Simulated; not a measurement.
Computed with DFT PBE, scalar-relativistic, plane waves, PAW. All cells share a 420 eV cutoff and Γ-centred k meshes spaced about 0.3 Å⁻¹ or finer (0.25 for metals, 2π included). Collinear spin where magnetic atoms keep a moment.

Relaxed structures of IrCl4, with energies over the first row. Coordination counts Cl atoms around Ir (those within 1.25 times the shortest such distance or 1.15 times the sum of covalent radii, 1.27 where that leaves under three).

```
#  form             sites  V (Å³/atom)  coordination  ΔE (meV/atom)                             moments
1  Cmmm  Ir 2a; Cl 4g, 4j         28.0          Ir 6              0  ferromagnetic moments up to 0.2 μB
2  Cmmm      Ir 2a; Cl 8o         45.3          Ir 4            231  ferromagnetic moments up to 1.4 μB
```

A further structure, relaxed alike (ferromagnetic moments up to 0.9 μB):

Space group I4/mmm (No. 139). a = 4.882 Å, b = 4.882 Å, c = 11.968 Å, α = 90.00°, β = 90.00°, γ = 90.00°
| atom | site | symmetry | x | y | z |
| --- | --- | --- | --- | --- | --- |
| Ir | 2a | 4/mmm | 0.0000 | 0.0000 | 0.0000 |
| Cl | 4e | 4mm | 0.5000 | 0.5000 | 0.3117 |
| Cl | 4c | mmm. | 0.0000 | 0.5000 | 0.0000 |

Task: Place it among the others.

Result: It is the highest, 272 meV/atom above row 1, with space group I4/mmm (No. 139) and 28.5 Å³/atom. Counting Cl atoms around Ir, this cell and row 1 both have Ir 6. Around Ir lie 2 Cl at 2.25 Å and 4 Cl at 2.44 Å; Cl on a site of symmetry 4mm has 1 Ir at 2.25 Å; Cl on a site of symmetry mmm is surrounded by 2 Ir at 2.44 Å.

Weakly bound directions are ill-defined at this level, which has no dispersion term (Cmmm at 28.0 Å³/atom, Cmmm at 45.3 Å³/atom, I4/mmm), and this can change margins and order among such cells. These runs have no spin–orbit coupling, which can matter for Ir. The magnetic state reached may not be the lowest. With atoms moved at random, row 1 came back. Row 2 and the further cell had no clear such test and can be saddle points. Some types were kept out of the candidates beforehand, so the set may lack a known form.

Wall time of the runs, where recorded: PBE cell relaxation (3 runs, 5 atoms), 3.1 to 4.3 min each on one thread; PBE phonon run, 3.7 min on 3 threads. They ran on Intel Xeon 6975P-C (Granite Rapids). Launch command of the longest: `dft run input.yaml --threads 1 --pin off --max-ram 2560MiB --backend cpu --events-out ev --progress --plain --runs-dir out`. The times give a sense of scale, and aren't a controlled comparison. The hosts were shared, and the program was a development build.
